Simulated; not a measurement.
# Relaxing CaS in the CsCl type

First guess:

```
CELL_PARAMETERS angstrom
3.36311 0.00000 0.00000
0.00000 3.36311 0.00000
0.00000 0.00000 3.36311
ATOMIC_POSITIONS crystal
Ca 0.00000 0.00000 0.00000
S 0.50000 0.50000 0.50000
```

The calculation used DFT, PBE, PAW with the program's default frozen-core files, scalar-relativistic.

Cell and atoms relax within the symmetry of the start on a 11×11×11 k mesh with 0.05 eV Fermi–Dirac smearing.

The start is built from a prototype, known or not as a phase of this compound; the cutoff is 420 eV.

Problem. What is the pressure of the first guess?

Solution. 8.17 GPa.

Problem. What does it relax to?

Solution. a = 3.488 Å, b = 3.488 Å, c = 3.488 Å, α = 90.00°, β = 90.00°, γ = 90.00° (conventional cell), 21.21 Å³ per atom:
```cif
data_structure
_symmetry_space_group_name_H-M 'Pm-3m'
_symmetry_Int_Tables_number 221
_cell_length_a 3.4876
_cell_length_b 3.4876
_cell_length_c 3.4876
_cell_angle_alpha 90.000
_cell_angle_beta 90.000
_cell_angle_gamma 90.000
_cell_volume 42.42
loop_
_atom_site_label
_atom_site_type_symbol
_atom_site_symmetry_multiplicity
_atom_site_Wyckoff_symbol
_atom_site_fract_x
_atom_site_fract_y
_atom_site_fract_z
_atom_site_occupancy
Ca1 Ca 1 a 0.00000 0.00000 0.00000 1
S1 S 1 b 0.50000 0.50000 0.50000 1
```

Problem. How much energy does the relaxation release?

Solution. 51 meV/atom.

Timing: the run behind this (2 atoms in its input) needed 11 s (wall time) on one thread (processor not recorded). The program was a development build.
